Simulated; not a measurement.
# Zr3Sn, single run

Launch command:

```bash
dft run input.yaml --threads 1 --pin off --max-ram 2560MiB --backend cpu --events-out ev --progress --plain --runs-dir out
```

The input file (plane waves):

```yaml
crystal:
  lattice:
    - [5.54424042, 0.00144874, 0.00271689]
    - [0.00144874, 5.54078337, -0.00059706]
    - [0.00271689, -0.00059706, 5.54666618]
  atoms:
    - { symbol: Sn, position: [0.976629, 0.963722, 0.026305] }
    - { symbol: Sn, position: [0.51043, 0.477342, 0.529286] }
    - { symbol: Zr, position: [0.269315, 0.022774, 0.503394] }
    - { symbol: Zr, position: [0.48801, 0.765273, 0.004613] }
    - { symbol: Zr, position: [0.74396, 0.02107, 0.433295] }
    - { symbol: Zr, position: [0.51211, 0.261801, 0.992744] }
    - { symbol: Zr, position: [0.008491, 0.487431, 0.739324] }
    - { symbol: Zr, position: [0.983326, 0.529375, 0.236925] }
kpoints:
  mp_grid: { grid: [0, 3, 3], shift: [0.0, 0.0, 0.0] }
magnetization:
  spin_polarized: false
scf:
  occupations: { method: gaussian, width: 0.0225 }
  max_iter: 80
hamiltonian:
  pseudopotentials: { kind: paw }
  xc: r2scan
basis:
  ecutwfc: 500
output:
  forces: true
  stress: true
  eigenvalues: true
```

Origin of the cell: a known structure type with other elements, at an estimated volume, so it need not be a known compound.

Output:

```
Error: invalid value for `kpoints.mp_grid.grid`: each dimension must be in 1..=255
```

Question: What went wrong?

Answer: It holds a mesh with a zero: `kpoints.mp_grid.grid` typed as [0, 3, 3]. The input was rejected before any iteration.

The run behind this (8 atoms in its input) lasted 0.15 s of wall time on one thread of Intel Xeon 6975P-C (Granite Rapids). The host was shared with other jobs. The program was a development build.
